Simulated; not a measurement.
# RbIO₃: relaxation

Launch command:

```bash
dft run input.yaml --threads 2 --pin off --max-ram 3584MiB --backend cpu --events-out ev --progress --plain --runs-dir out
```

The input file (plane waves):

```yaml
crystal:
  lattice:
    - [3.267359, 1.886412, 2.666946]
    - [-3.267359, 1.886412, 2.666946]
    - [0.0, -3.772825, 2.666946]
  atoms:
    - { symbol: Rb, position: [0.3119, 0.3119, 0.3119] }
    - { symbol: I, position: [0.8033, 0.8033, 0.8033] }
    - { symbol: O, position: [0.8117, 0.3986, 0.8117] }
    - { symbol: O, position: [0.8117, 0.8117, 0.3986] }
    - { symbol: O, position: [0.3986, 0.8117, 0.8117] }
  symmetry: { tolerance: 0.0003 }
kpoints:
  mp_grid: { grid: [6, 6, 6], shift: [0, 0, 0] }
magnetization:
  spin_polarized: false
scf:
  occupations: { method: fermi_dirac }
  lower_state_search: "off"
hamiltonian:
  pseudopotentials: { kind: paw }
  xc: r2scan
basis:
  ecutwfc: 500
  fft_grid_basis: typed
relax:
  max_steps: 80
  cell: { p_target: 0.0 }
  f_tol: 0.03
output:
  forces: true
  stress: true
  eigenvalues: true
  bader: true
  populations: true
  elf: true
  write_potential: true
  volumetric_format: npy
  dos:
    e_range: [-12, 8]
    de: 0.05
    projected: { site_lists: { I: [I], O: [O], Rb: [Rb] } }
  write_density: true
checkpoint:
  read: saved_state
```

Origin of the cell: a known structure type with other elements, at an estimated volume, so it need not be a known compound.

The smearing width isn't typed, so it takes its default of 0.1 eV.

The saved state is a converged single point of the same cell.

Steps («new basis» is an SCF on plane waves selected anew at the same cell):

| step | ΔF (meV/atom) | max force component (eV/Å) | P (GPa) | volume (Å³) | SCF iterations | step was |
| --- | --- | --- | --- | --- | --- | --- |
| 1 | 0.0 | 4.126 | -5.95 | 98.63 | 6 | accepted |
| 2 | -27.3 | 1.240 | -1.76 | 90.64 | 7 | accepted |
| 3 | -74.7 | 0.216 | -0.50 | 92.93 | 7 | accepted |
| 4 | -75.7 | 0.023 | 0.06 | 93.25 | 5 | accepted |
| 5 | -75.8 | 0.027 | 0.11 | 93.35 | 6 | accepted |
| 6 | -76.0 | 0.019 | 0.03 | 93.60 | 6 | accepted |
| 7 | -75.6 | 0.019 | 0.04 | 93.60 | 6 | new basis |
| 8 | -75.6 | 0.002 | 0.00 | 93.65 | 6 | accepted |
| 9 | -75.6 | 0.002 | 0.00 | 93.65 | 4 | new basis |

The starting structure.

Space group R3m (No. 160); the run's cell has a = 4.620 Å, b = 4.620 Å, c = 4.620 Å, α = 90.01°, β = 90.01°, γ = 90.01°. Shortest distances: I–O 1.87 Å, O–O 2.70 Å, O–Rb 3.29 Å.

The relaxed structure.

Space group R3m (No. 160); the run's cell has a = 4.541 Å, b = 4.541 Å, c = 4.541 Å, α = 89.68°, β = 89.68°, γ = 89.68°. Shortest distances: I–O 1.82 Å, O–O 2.78 Å, O–Rb 3.09 Å.

```yaml
crystal:
  lattice:
    - [3.20223, 1.84881, 2.63641]
    - [-3.20223, 1.84881, 2.63641]
    - [0.00000, -3.69762, 2.63641]
  atoms:
    - { symbol: Rb, position: [0.30225, 0.30225, 0.30225] }
    - { symbol: I, position: [0.78999, 0.78999, 0.78999] }
    - { symbol: O, position: [0.82610, 0.39276, 0.82610] }
    - { symbol: O, position: [0.82610, 0.82610, 0.39276] }
    - { symbol: O, position: [0.39276, 0.82610, 0.82610] }
```

- Free energy lowered by: 75.6 meV/atom
- Volume change: -5.05 %
- Final pressure: 0.00 GPa
- Relaxation steps listed: 9
- Formation energy (elements under the same functional, gases as molecules, uncorrected): -1.005 eV/atom

Caveats: no spin-orbit coupling, though heavy elements are present; the relaxation held the start's symmetry, so the end may be a saddle point.

It ran for 2.4 min on 2 threads of Arm Neoverse V1, with other jobs on the host, peak memory 0.57 GiB, from a saved density.
